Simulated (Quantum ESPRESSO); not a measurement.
# BP (F-43m): from the cell to the phonon bands, part 2 of 5

How does BP (F-43m) vibrate, and is this structure a minimum?

Quantum ESPRESSO 7.5; DFT PBE, scalar-relativistic, plane waves, PseudoDojo norm-conserving pseudopotentials.

So far. Step 2 (A first look): A gap of 1.3 eV opens on this mesh, so the crystal is taken as an insulator; the start stands at 1.1 GPa. Step 4 (Self-consistent run for the response): The cell stands at 0.002 GPa, close enough for phonons.

### Step 5. Phonons on a q mesh

Linear response treats each wavevector in the unit cell, with no supercell; the 4×4×4 mesh fixes the range of the force constants to be had.

Contents of ph.in:

```
phonons
&inputph
   prefix = 'x'
   outdir = './tmp'
   fildyn = 'x.dyn'
   tr2_ph = 1.0d-18
   epsil = .true.
   ldisp = .true.
   nq1 = 4
   nq2 = 4
   nq3 = 4
/
```

Launch:

```bash
> OMP_NUM_THREADS=1 mpirun -n 4 ph.x -nk 4 -in ph.in > ph.out
```

Numbers of over 12 decimals in the logs are rounded to 6 here.

The program printed:

```text
[banners, grids, parts of the stress and lines that vanish by symmetry left out]
[banner, memory and clock lines left out]
Program PHONON v.7.5

[...]
Exchange-correlation= PBE
                           (   1   4   3   4   0   0   0)
[...]
(   8 q-points):
[...]
kinetic-energy cut-off    =      84.0000  Ry
     charge density cut-off    =     336.0000  Ry
     convergence threshold     =      1.0E-18
[...]
Exchange-correlation= PBE
                           (   1   4   3   4   0   0   0)
[...]
q = (   0.0000000   0.0000000   0.0000000 )
     25 Sym.Ops. (with q -> -q+G )
     G cutoff =  628.4621  (  16529 G-vectors)     FFT grid: ( 36, 36, 36)
     number of k points=    72
[...]
Mode symmetry, T_d (-43m)  point group:
[...]
Dielectric constant
[...]
End of electric fields calculation
          Dielectric constant in cartesian axis
          (       9.144424345      -0.000000000       0.000000000 )
          (      -0.000000000       9.144424345      -0.000000000 )
          (       0.000000000       0.000000000       9.144424345 )
          Effective charges (d Force / dE) in cartesian axis without acoustic sum rule applied (asr)
           atom    1  B     Mean Z*:       -0.50235
      Ex  (       -0.50235        0.00000        0.00000 )
      Ey  (        0.00000       -0.50235       -0.00000 )
      Ez  (        0.00000       -0.00000       -0.50235 )
           atom    2  P     Mean Z*:        0.49894
      Ex  (        0.49894       -0.00000        0.00000 )
      Ey  (       -0.00000        0.49894        0.00000 )
      Ez  (        0.00000        0.00000        0.49894 )
          Effective charges Sum: Mean:       -0.00342
[...]
Effective charges (d Force / dE) in cartesian axis with asr applied:
           atom    1  B     Mean Z*:       -0.50064
[...]
atom    2  P     Mean Z*:        0.50064
[...]
Representation #   1 modes #   1   2   3
[...]
End of self-consistent calculation
     Convergence has been achieved
     Representation #   2 modes #   4   5   6
[...]
End of self-consistent calculation
     Convergence has been achieved
[...]
Dielectric constant in cartesian axis
          (       9.144424345      -0.000000000       0.000000000 )
          (      -0.000000000       9.144424345      -0.000000000 )
          (       0.000000000       0.000000000       9.144424345 )
          Effective charges (d Force / dE) in cartesian axis without acoustic sum rule applied (asr)
           atom    1  B     Mean Z*:       -0.50235
      Ex  (       -0.50235        0.00000        0.00000 )
      Ey  (        0.00000       -0.50235       -0.00000 )
      Ez  (        0.00000       -0.00000       -0.50235 )
           atom    2  P     Mean Z*:        0.49894
      Ex  (        0.49894       -0.00000        0.00000 )
      Ey  (       -0.00000        0.49894        0.00000 )
      Ez  (        0.00000        0.00000        0.49894 )
          Effective charges Sum: Mean:       -0.00342
[...]
Effective charges (d Force / dE) in cartesian axis with asr applied:
           atom    1  B     Mean Z*:       -0.50064
[...]
atom    2  P     Mean Z*:        0.50064
[...]
Effective charges (d P / du) in cartesian axis
[...]
q = (    0.000000000   0.000000000   0.000000000 )
[...]
freq (    1) =      -0.025054 [THz] =      -0.835716 [cm-1]
     freq (    2) =      -0.025054 [THz] =      -0.835716 [cm-1]
     freq (    3) =      -0.025054 [THz] =      -0.835716 [cm-1]
     freq (    4) =      23.981881 [THz] =     799.949457 [cm-1]
     freq (    5) =      23.981881 [THz] =     799.949457 [cm-1]
     freq (    6) =      23.981881 [THz] =     799.949457 [cm-1]
[...]
Mode symmetry, T_d (-43m)  point group:
     freq (   1-   3) =         -0.8  [cm-1]   --> T_2  G_15 P_4   I+R
     freq (   4-   6) =        799.9  [cm-1]   --> T_2  G_15 P_4   I+R
[...]
Mode symmetry, C_3v (3m)   point group:
[...]
Representation #   1 mode #   1
[...]
End of self-consistent calculation
     Convergence has been achieved
     Representation #   2 mode #   2
[...]
End of self-consistent calculation
     Convergence has been achieved
     Representation #   3 modes #   3   4
[...]
Convergence has been achieved
     Representation #   4 modes #   5   6
[...]
Convergence has been achieved
[...]
q = (   -0.250000000   0.250000000  -0.250000000 )
[...]
freq (    1) =       5.344931 [THz] =     178.287720 [cm-1]
     freq (    2) =       5.344931 [THz] =     178.287720 [cm-1]
     freq (    3) =      10.301616 [THz] =     343.624906 [cm-1]
     freq (    4) =      23.134095 [THz] =     771.670342 [cm-1]
     freq (    5) =      23.134095 [THz] =     771.670342 [cm-1]
     freq (    6) =      23.580999 [THz] =     786.577466 [cm-1]
[...]
Mode symmetry, C_3v (3m)   point group:
     freq (   1-   2) =        178.3  [cm-1]   --> E    L_3
     freq (   3-   3) =        343.6  [cm-1]   --> A_1  L_1
     freq (   4-   5) =        771.7  [cm-1]   --> E    L_3
     freq (   6-   6) =        786.6  [cm-1]   --> A_1  L_1
[...]
Mode symmetry, C_3v (3m)   point group:
[...]
Representation #   1 mode #   1
[...]
Convergence has been achieved
     Representation #   2 mode #   2
[...]
Convergence has been achieved
     Representation #   3 modes #   3   4
[...]
Convergence has been achieved
     Representation #   4 modes #   5   6
[...]
Convergence has been achieved
[...]
q = (    0.500000000  -0.500000000   0.500000000 )
[...]
freq (    1) =       6.744697 [THz] =     224.978889 [cm-1]
     freq (    2) =       6.744697 [THz] =     224.978889 [cm-1]
[...]
Mode symmetry, C_3v (3m)   point group:
     freq (   1-   2) =        225.0  [cm-1]   --> E    L_3
     freq (   3-   3) =        505.7  [cm-1]   --> A_1  L_1
     freq (   4-   4) =        752.2  [cm-1]   --> A_1  L_1
     freq (   5-   6) =        758.0  [cm-1]   --> E    L_3
[...]
Mode symmetry, C_2v (mm2)  point group:
[...]
Convergence has been achieved
[...]
Convergence has been achieved
[...]
Convergence has been achieved
[...]
Convergence has been achieved
[...]
q = (    0.000000000   0.500000000   0.000000000 )
[...]
Mode symmetry, C_2v (mm2)  point group:
     freq (   1-   1) =        239.1  [cm-1]   --> B_1  D_3  S_3
     freq (   2-   2) =        239.1  [cm-1]   --> B_2  D_4  S_4
     freq (   3-   3) =        360.2  [cm-1]   --> A_1  D_1  S_1
     freq (   4-   4) =        740.8  [cm-1]   --> B_1  D_3  S_3
     freq (   5-   5) =        740.8  [cm-1]   --> B_2  D_4  S_4
     freq (   6-   6) =        799.5  [cm-1]   --> A_1  D_1  S_1
[...]
Mode symmetry, C_s (m)     point group:
[...]
q = (    0.750000000  -0.250000000   0.750000000 )
[...]
Mode symmetry, C_s (m)     point group:
     freq (   1-   1) =        284.6  [cm-1]   --> A''
     freq (   2-   2) =        362.7  [cm-1]   --> A'
     freq (   3-   3) =        455.8  [cm-1]   --> A'
     freq (   4-   4) =        693.7  [cm-1]   --> A'
     freq (   5-   5) =        720.5  [cm-1]   --> A''
     freq (   6-   6) =        778.0  [cm-1]   --> A'
[...]
Mode symmetry, C_s (m)     point group:
[...]
q = (    0.500000000   0.000000000   0.500000000 )
[...]
Mode symmetry, C_s (m)     point group:
     freq (   1-   1) =        262.1  [cm-1]   --> A''
     freq (   2-   2) =        352.1  [cm-1]   --> A'
     freq (   3-   3) =        410.3  [cm-1]   --> A'
     freq (   4-   4) =        706.4  [cm-1]   --> A'
     freq (   5-   5) =        733.4  [cm-1]   --> A''
     freq (   6-   6) =        779.5  [cm-1]   --> A'
[...]
Mode symmetry, D_2d (-42m) point group:
[...]
Representation #   3 modes #   3   4
[...]
Convergence has been achieved
     Representation #   4 modes #   5   6
[...]
Convergence has been achieved
[...]
q = (    0.000000000  -1.000000000   0.000000000 )
[...]
freq (    5) =      21.044620 [THz] =     701.972954 [cm-1]
     freq (    6) =      23.414634 [THz] =     781.028116 [cm-1]
[...]
Mode symmetry, D_2d (-42m) point group:
     freq (   1-   2) =        314.0  [cm-1]   --> E    X_5  W_3
     freq (   3-   3) =        525.0  [cm-1]   --> A_1  X_1  W_1
     freq (   4-   5) =        702.0  [cm-1]   --> E    X_5  W_3
     freq (   6-   6) =        781.0  [cm-1]   --> B_2  X_3  W_2
[...]
Mode symmetry, S_4 (-4)    point group:
[...]
Convergence has been achieved
[...]
Convergence has been achieved
[...]
Convergence has been achieved
[...]
Convergence has been achieved
     Representation #   5 mode #   5
[...]
End of self-consistent calculation
     Convergence has been achieved
     Representation #   6 mode #   6
[...]
End of self-consistent calculation
     Convergence has been achieved
[...]
q = (   -0.500000000  -1.000000000   0.000000000 )
[...]
freq (    1) =      11.003810 [THz] =     367.047605 [cm-1]
     freq (    2) =      12.380515 [THz] =     412.969534 [cm-1]
     freq (    3) =      13.032873 [THz] =     434.729843 [cm-1]
     freq (    4) =      19.813956 [THz] =     660.922433 [cm-1]
     freq (    5) =      21.025119 [THz] =     701.322469 [cm-1]
     freq (    6) =      23.137045 [THz] =     771.768750 [cm-1]
[...]
Mode symmetry, S_4 (-4)    point group:
     freq (   1-   1) =        367.0  [cm-1]   --> E*   W_2
     freq (   2-   2) =        413.0  [cm-1]   --> B    W_3
     freq (   3-   3) =        434.7  [cm-1]   --> A    W_1
     freq (   4-   4) =        660.9  [cm-1]   --> E    W_4
     freq (   5-   5) =        701.3  [cm-1]   --> B    W_3
     freq (   6-   6) =        771.8  [cm-1]   --> E*   W_2
```

Elapsed: 21 min, on 4 MPI ranks of AMD EPYC 9R14 (Zen 4), shared host; 82 min of CPU time.

Read from the output:

| Item | Value |
| --- | --- |
| miss of the charge sum rule | 0.003410 e |
| largest acoustic frequency at the zone centre before the sum rule | -0.84 cm⁻¹ |
| highest optical zone-centre mode (no LO-TO term) | 800.0 cm⁻¹ |
| lowest optical zone-centre mode | 800.0 cm⁻¹ |
| mean high-frequency dielectric constant | 9.144 |
| largest Born charge in size (third of the trace) | 0.5024 e |
| lowest mode on the q mesh (acoustic ones at the zone centre apart) | 178.3 cm⁻¹ |

Frequencies (cm⁻¹) at each irreducible wavevector; negative means imaginary. Frequencies by wavevector:

| q (fractions) | star | mode 1 | mode 2 | mode 3 | mode 4 | mode 5 | mode 6 |
| --- | --- | --- | --- | --- | --- | --- | --- |
| 0 0 0 | 1 | -0.84 | -0.84 | -0.84 | 800 | 800 | 800 |
| 0 0 0.25 | 8 | 178.3 | 178.3 | 343.6 | 771.7 | 771.7 | 786.6 |
| 0 0 -0.5 | 4 | 225 | 225 | 505.7 | 752.2 | 758 | 758 |
| 0 0.25 0.25 | 6 | 239.1 | 239.1 | 360.2 | 740.9 | 740.9 | 799.5 |
| 0 0.25 -0.5 | 24 | 284.6 | 362.7 | 455.8 | 693.7 | 720.5 | 778 |
| 0 0.25 -0.25 | 12 | 262.1 | 352.1 | 410.4 | 706.4 | 733.4 | 779.5 |
| 0 -0.5 -0.5 | 3 | 314 | 314 | 525 | 702 | 702 | 781 |
| 0.25 -0.5 -0.25 | 6 | 367.1 | 413 | 434.7 | 660.9 | 701.3 | 771.8 |

Born charge (rows field, columns displacement), before the sum rule (e), principal values of the symmetric part by kind of site:

| atom | atoms with these values | low | middle | high | mean |
| --- | --- | --- | --- | --- | --- |
| B1 | 1 | -0.5024 | -0.5024 | -0.5024 | -0.5024 |
| P2 | 1 | 0.4989 | 0.4989 | 0.4989 | 0.4989 |

In full for B1:

```
-0.5024  0.0000  0.0000
 0.0000 -0.5024  0.0000
 0.0000  0.0000 -0.5024
```

High-frequency dielectric tensor:

```
9.14 0.00 0.00
0.00 9.14 0.00
0.00 0.00 9.14
```

The acoustic modes at Γ come out as far as 0.8 cm⁻¹ from zero, where they should vanish, a small numerical error; the Born charges miss their sum rule by 0.0034 e, which is good.

### Step 6. Force constants in real space

The dynamical matrices of the mesh are Fourier-transformed to force constants in real space, after the long-range dipole part is taken out.

Contents of q2r.in:

```
&input
   fildyn = 'x.dyn'
   zasr = 'simple'
   flfrc = 'x.fc'
/
```

Launch:

```bash
> q2r.x < q2r.in > q2r.out
```

The program printed:

```text
[banners, grids, parts of the stress and lines that vanish by symmetry left out]
[banner, memory and clock lines left out]
Program Q2R v.7.5

  reading grid info from file x.dyn0

  reading force constants from file x.dyn1
 macroscopic fields = T
   9.14442  -0.00000   0.00000
  -0.00000   9.14442   0.00000
[...]
na=            1
[...]
na=            2
[...]
-0.00000   0.49894   0.00000
   0.00000   0.00000   0.49894
  alpha Ewald:    1.870423
  nqs=            1
 q=   0.00000000  0.00000000  0.00000000
  reading force constants from file x.dyn2
  alpha Ewald:    1.870423
  nqs=            8
 q=  -0.25000000  0.25000000 -0.25000000
[...]
reading force constants from file x.dyn7
  alpha Ewald:    1.870423
  nqs=            3
[...]
reading force constants from file x.dyn8
  alpha Ewald:    1.870423
  nqs=            6
[...]
q=   0.00000000 -0.50000000 -1.00000000
 q=   0.00000000  0.50000000 -1.00000000

      q-space grid ok, #points =   64

      fft-check success (sum of imaginary terms < 10^-12)
```

Wall time 0.71 s (1 thread).

### Step 7. Dispersion

From the force constants any wavevector is cheap; points of the mesh come back as solved, but for the sum rule and, in polar crystals, the LO-TO term at Γ; the rest is interpolation.

Contents of matdyn.in:

```
&input
   asr = 'simple'
   flfrc = 'x.fc'
   flfrq = 'x.freq'
   flvec = 'x.modes'
   q_in_band_form = .true.
   q_in_cryst_coord = .true.
/
8
  0.0000000   0.0000000   0.0000000  12  ! GAMMA
  0.0000000   0.5000000   0.5000000  12  ! X
 -0.0000000   0.6250000   0.3750000   1  ! U
 -0.3750000   0.3750000   0.0000000  12  ! K
  0.0000000   0.0000000   0.0000000  12  ! GAMMA
 -0.0000000   0.5000000   0.0000000  12  ! L
 -0.2500000   0.5000000   0.2500000  12  ! W
  0.0000000   0.5000000   0.5000000   1  ! X
```

Launch:

```bash
> matdyn.x -in matdyn.in > matdyn.out
```

The program printed:

```text
[banner, memory and clock lines left out]
Program MATDYN v.7.5

 mass for atomic type   1 not given; uses mass from file x.fc
 mass for atomic type   2 not given; uses mass from file x.fc
```

Wall time 0.65 s (1 thread).

This step gave:

| Item | Value |
| --- | --- |
| lowest frequency on the path | 0 cm⁻¹ |

Matdyn.x, sum rule simple. Phonon branches along the path, in cm⁻¹:

| point | branch 1 | branch 2 | branch 3 | branch 4 | branch 5 | branch 6 |
| --- | --- | --- | --- | --- | --- | --- |
| Γ | 0 | 0 | 0 | 800 | 800 | 804 |
| halfway | 239 | 239 | 360 | 741 | 741 | 800 |
| X | 314 | 314 | 525 | 702 | 702 | 781 |
| halfway | 314 | 344 | 510 | 690 | 703 | 780 |
| U | 310 | 400 | 470 | 667 | 706 | 780 |
| jump to K | 310 | 400 | 470 | 667 | 706 | 780 |
| halfway | 215 | 280 | 356 | 749 | 756 | 780 |
| Γ | 0 | 0 | 0 | 800 | 800 | 804 |
| halfway | 178 | 178 | 344 | 772 | 772 | 787 |
| L | 225 | 225 | 506 | 752 | 758 | 758 |
| halfway | 288 | 343 | 471 | 687 | 728 | 776 |
| W | 367 | 413 | 435 | 661 | 701 | 772 |
| halfway | 340 | 348 | 496 | 683 | 702 | 777 |
| X | 314 | 314 | 525 | 702 | 702 | 781 |

The phonon branches as a text plot (rows in cm⁻¹):

```
    788 |**************************************      ************
    755 |    ***               ***           ********
    721 |       ***      *******                   *******
    688 |          ******    *                       **   *******
    654 |                ****                          ******
    621 |
    587 |
    553 |
    520 |          *****                         **           ***
    486 |         *     **                      *  ****      *
    453 |        *        **                   *       *** **
    419 |       *         *****               *          ***
    386 |                *   * *             *         **   *
    352 |      *       **     * *           *         * *******
    319 |     *    *********   * *                   * *      ***
    285 |        **         **  *          *         **
    252 |    * **             ** **       *        **
    218 |     *                 *  *          ******
    184 |   **                   **      *  **
    151 |                         ***      *
    117 |  **                      *    ***
     84 |  *                        *** *
     50 | *                          **
     17 |*                             *
         Γ           X  U|K            Γ         L        W     X
```

All branches are real along the path.

### Step 8. Density of states

Sums over the zone need many more wavevectors than were solved, so the interpolation is sampled on a dense mesh.

Contents of matdyn.in:

```
&input
   asr = 'simple'
   flfrc = 'x.fc'
   dos = .true.
   fldos = 'x.dos'
   nk1 = 17
   nk2 = 17
   nk3 = 17
   deltaE = 1.0
/
```

Launch:

```bash
> matdyn.x -in matdyn.in > matdyn.out
```

The program printed:

```text
[banner, memory and clock lines left out]
Program MATDYN v.7.5

 mass for atomic type   1 not given; uses mass from file x.fc
 mass for atomic type   2 not given; uses mass from file x.fc
```

Elapsed: 9 s, on 1 thread.

Numbers from this step:

| Item | Value |
| --- | --- |
| share of modes beyond 3i cm⁻¹ on the dense interpolated mesh | 0 |
| zero-point energy per atom | 100.0 meV |
| heat capacity at 300 K | 14.81 J/(mol atoms K) |
| vibrational entropy at 300 K | 10.13 J/(mol atoms K) |

The phonon density of states has structure finer than the step of the table below, so its rows give means over 25 cm⁻¹, whole bins alone (the curve runs from 0 to 805 cm⁻¹). Peaks (cm⁻¹: height): total 315.0: 0.0169, 455.0: 0.0147, 705.0: 0.0343, 775.0: 0.0840; B 705.0: 0.0285, 775.0: 0.0733; P 315.0: 0.0139, 455.0: 0.0138, 705.0: 0.00581, 775.0: 0.0107.

Tetrahedra. Phonon density of states against wavenumber; means over each step; values in 1/cm⁻¹/cell:

| wavenumber (cm⁻¹) | total | B | P |
| --- | --- | --- | --- |
| 25 | 1.6e-5 | 4.0e-6 | 1.0e-5 |
| 50 | 1.0e-4 | 2.6e-5 | 7.6e-5 |
| 75 | 2.8e-4 | 7.2e-5 | 2.1e-4 |
| 100 | 5.8e-4 | 1.5e-4 | 4.3e-4 |
| 125 | 9.5e-4 | 2.4e-4 | 7.2e-4 |
| 150 | 0.00154 | 3.8e-4 | 0.00116 |
| 175 | 0.00238 | 5.7e-4 | 0.00181 |
| 200 | 0.00383 | 9.0e-4 | 0.00293 |
| 225 | 0.00757 | 0.00171 | 0.00586 |
| 250 | 0.0102 | 0.00221 | 0.00798 |
| 275 | 0.0114 | 0.00233 | 0.00906 |
| 300 | 0.0139 | 0.00262 | 0.0112 |
| 325 | 0.0132 | 0.00228 | 0.0109 |
| 350 | 0.00925 | 0.00143 | 0.00781 |
| 375 | 0.00773 | 0.00111 | 0.00663 |
| 400 | 0.00721 | 9.5e-4 | 0.00626 |
| 425 | 0.00549 | 5.9e-4 | 0.00490 |
| 450 | 0.0131 | 8.0e-4 | 0.0123 |
| 475 | 0.00810 | 3.6e-4 | 0.00775 |
| 500 | 0.00287 | 8.1e-5 | 0.00279 |
| 525 | 2.8e-4 | 3.0e-6 | 2.7e-4 |
| 550 | 0 | 0 | 0 |
| 575 | 0 | 0 | 0 |
| 600 | 0 | 0 | 0 |
| 625 | 0 | 0 | 0 |
| 650 | 5.9e-4 | 5.8e-4 | 8.5e-6 |
| 675 | 0.0107 | 0.0102 | 5.6e-4 |
| 700 | 0.0195 | 0.0166 | 0.00291 |
| 725 | 0.0232 | 0.0189 | 0.00433 |
| 750 | 0.0181 | 0.0142 | 0.00385 |
| 775 | 0.0406 | 0.0349 | 0.00569 |

Harmonic thermodynamic functions per atom, summed over the density of states scaled to three modes an atom; melting is ignored. Thermodynamic functions:

| T (K) | F_vib (meV/atom) | S (J/mol-atom/K) | C_V (J/mol-atom/K) |
| --- | --- | --- | --- |
| 0 | 100 | 0 | 0 |
| 50 | 100 | 0.1 | 0.378 |
| 100 | 99.76 | 1.049 | 2.977 |
| 200 | 96.69 | 5.178 | 9.618 |
| 300 | 88.77 | 10.13 | 14.81 |
| 400 | 75.77 | 14.88 | 18.12 |
| 500 | 58.08 | 19.16 | 20.15 |
| 600 | 36.22 | 22.96 | 21.43 |
| 700 | 10.64 | 26.33 | 22.27 |
| 800 | -18.23 | 29.34 | 22.85 |
| 900 | -50.07 | 32.06 | 23.27 |
| 1000 | -84.6 | 34.53 | 23.57 |

At 300 K the heat capacity has reached 59 % of the Dulong-Petit value.

### Step 9. Modes with the sum rule

A rigid shift of the crystal must cost nothing, but grids and finite bases break this; the acoustic sum rule is imposed before the matrix is diagonalised again. With Born charges the intensities follow, and the static dielectric tensor.

Contents of dynmat.in:

```
&input
   fildyn = 'x.dyn1'
   asr = 'simple'
   fileig = 'dynmat.eig'
   lperm = .true.
/
```

Launch:

```bash
> dynmat.x -in dynmat.in > dynmat.out
```

The program printed:

```text
[banner, memory and clock lines left out]
Program DYNMAT v.7.5

     Reading Dynamical Matrix from file x.dyn1
     ...Force constants read
     ...epsilon and Z* read
     A direction for q was not specified:TO-LO splitting will be absent

     Polarizability (A^3 units)
     multiply by 0.269193 for Clausius-Mossotti correction
        15.235030   -0.000000    0.000000
        -0.000000   15.235030    0.000000
         0.000000   -0.000000   15.235030

     IR activities are in (D/A)^2/amu units

# mode   [cm-1]    [THz]      IR
    1      0.00    0.0000    0.0000
    2      0.00    0.0000    0.0000
    3      0.00    0.0000    0.0000
    4    799.95   23.9819    0.7216
    5    799.95   23.9819    0.7216
    6    799.95   23.9819    0.7216

Electronic dielectric permittivity tensor (relative, adimensional)
         9.144424   -0.000000    0.000000
        -0.000000    9.144424    0.000000
         0.000000   -0.000000    9.144424

 ... with zone-center polar mode contributions
         9.246742   -0.000000   -0.000000
        -0.000000    9.246742    0.000000
        -0.000000    0.000000    9.246742
```

Wall time 0.66 s (1 thread).

Read from the output:

```
mean static dielectric constant : 9.247
```

Unit eigenvectors of the mass-weighted matrix after the sum rule; no LO-TO term. Modes at Γ, with each element's share of the kinetic energy:

| mode | frequency (cm⁻¹) | symmetry | B % | P % |
| --- | --- | --- | --- | --- |
| 1 | 0.0 | acoustic | 26 | 74 |
| 2 | 0.0 | acoustic | 26 | 74 |
| 3 | 0.0 | acoustic | 26 | 74 |
| 4 | 800.0 | T2 | 74 | 26 |
| 5 | 800.0 | T2 | 74 | 26 |
| 6 | 800.0 | T2 | 74 | 26 |

Displacements in mode 4 (800.0 cm⁻¹), the largest set to 1:
```
B1   0.00  0.00  1.00
P2   0.00  0.00 -0.35
```

Degenerate modes summed, no LO-TO term. Lines of the infrared spectrum (strongest = 100):

| position (cm⁻¹) | lines merged | label | IR intensity, relative |
| --- | --- | --- | --- |
| 800 | 3 | T2 | 100 |

Static dielectric tensor (ions relaxed, fixed cell):

```
9.25 0.00 0.00
0.00 9.25 0.00
0.00 0.00 9.25
```

The rule moves no optical mode by more than 0.1 cm⁻¹.

(Part 2 of 5 ends here.)

[Host names and launcher messages were left out of these logs when they were recorded.]

[Logs are printed without paths, hosts, clocks, repeated set-up lines and the standing remarks that a program may print on its own settings, such as how far it seeks lower states.]

[Hosts, paths, dates, database ids (printed as entryN), source tags and the programs' standing remarks are cut or masked in the printed files.]
